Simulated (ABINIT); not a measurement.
CuTe, 2 atoms in the cell. Symmetry: Pm-3m, No. 221, cubic system. The conventional cell has a = 3.441 Å, b = 3.441 Å, c = 3.441 Å, α = 90.00°, β = 90.00°, γ = 90.00°. Around Cu (site symmetry m-3m) lie 8 Te at 2.98 Å. Te (site symmetry m-3m) has 8 Cu at 2.98 Å as nearest neighbours. The cell was built by a generator and needn't be a form met in nature. The cell isn't the ideal one: cell taken from the last step of an earlier PBE relaxation by this program, which needn't have reached its minimum.

```yaml
Program: ABINIT 10.8.3 (patched build)
Task: single point
Functional: PBE
Potentials_or_basis: JTH PAW PBE v2.0
Cutoff: 544 eV
k_mesh: 8 × 8 × 8
Occupations: fermi-dirac, width 0.05 eV
Spin: no spin polarisation
Fine-grid_cutoff: 1088.46 eV
Exchange_and_correlation_inside_the_PAW_spheres: full angular mesh (pawxcdev 0, this build's default; the released program takes 1)
```

Potentials or basis: JTH PAW PBE v2.0.

Command:

```bash
$ abinit run.abi > log 2>&1
```

Hardware: 1 thread of Arm Neoverse V1 (shared host).

Problem. How long does it take, and how much memory?

Solution. It took 30 s on 1 thread of Arm Neoverse V1, with other jobs on the host, peak memory 0.12 GiB. Counts: scf iterations 16, k points 35, bands 17, plane waves 1195.
